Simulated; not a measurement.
Theory: DFT PBE, scalar-relativistic, plane waves, PAW. Settings: cutoff 420 eV, Γ-centred meshes spaced at most about 0.3 Å⁻¹, and about 0.25 Å⁻¹ or finer for metals (2π included), Gaussian smearing. No spin polarisation.

All energies are static (0 K, no zero-point motion).

Two relaxed structures of Si₂BiTe₅:

A.

```
Si Bi Te
1.0
     4.02631    0.00000    0.00000
    -2.01316    3.48689    0.00000
     0.00000    0.00000   17.29772
Si Bi Te
2 1 5
Direct
  0.33333 0.66667 0.40003
  0.66667 0.33333 0.59997
  0.00000 0.00000 0.00000
  0.00000 0.00000 0.50000
  0.33333 0.66667 0.68496
  0.66667 0.33333 0.31504
  0.66667 0.33333 0.88181
  0.33333 0.66667 0.11819
```

B.

```
Si Bi Te
1.0
    -4.63037    4.63037    3.17859
     4.63037   -4.63037    3.17859
     4.63037    4.63037   -3.17859
Si Bi Te
2 1 5
Direct
  0.75000 0.25000 0.50000
  0.25000 0.75000 0.50000
  0.50000 0.50000 0.00000
  0.36380 0.82244 0.18624
  0.63620 0.17756 0.81376
  0.82244 0.63620 0.45864
  0.17756 0.36380 0.54136
  0.00000 0.00000 0.00000
```

Question: Which form is favoured at zero pressure, and by what margin per atom?

Answer: A is lower, by 76 meV/atom. A has space group P-3m1 (No. 164), 30.4 Å³/atom and no gap on its mesh; B has space group I4/m (No. 87), 34.1 Å³/atom and no gap. Counting Te atoms around Bi and Si (those within 1.25 times the shortest such distance or 1.15 times the sum of covalent radii), A has Si 6, Bi 6 and B has Si 4, Bi 6. Even the lower one lies +0.04 eV/atom against the reference forms of the elements (uncorrected), so neither is stable at this level. Both come from invented guesses. The lowest form computed isn't among them: it has space group P3m1 (No. 156), 29.8 Å³/atom and lies 18 meV/atom below the best shown.

No dispersion correction is applied, so the spacing and binding between layers, chains or molecules are poorly described (P-3m1), and this can change margins and order among such cells. Spin–orbit coupling, which can matter for Bi and Te, is left out. In P-3m1, I4/m an odd number of electrons in the primitive cell allows no gap without spin; a larger cell or a magnetic state could open one. Cells relaxed within their symmetry can be saddle points. Some candidate types were left out of the draw beforehand, so a known form may be missing.

A is favoured by 76 meV/atom even though it gives silicon the less usual environment. It alternates BiTe₂ sheets with Si₂Te₃ slabs, in which silicon sits in stretched octahedra. B instead has edge-sharing SiTe₄ tetrahedra, the normal setting for tetravalent silicon, beside chains of BiTe₆ octahedra. Local silicon bonding therefore doesn't decide the order.

Electron count probably matters more. With tetravalent silicon and telluride ions, B leaves bismuth an electron short of its usual trivalent state's charge, and that surplus electron should enter Bi–Te antibonding p states. In A, multicentre p bonding across the slabs can probably spread the imbalance over silicon, bismuth and tellurium. A is also the denser form, so modest compression should not bring B below it.

The preference for A doesn't show that octahedral silicon is intrinsically favoured in tellurides: known Si₂Te₃ contains Si–Si pairs, which neither structure shown has, so that way of taking up the surplus electrons isn't tested by this comparison.
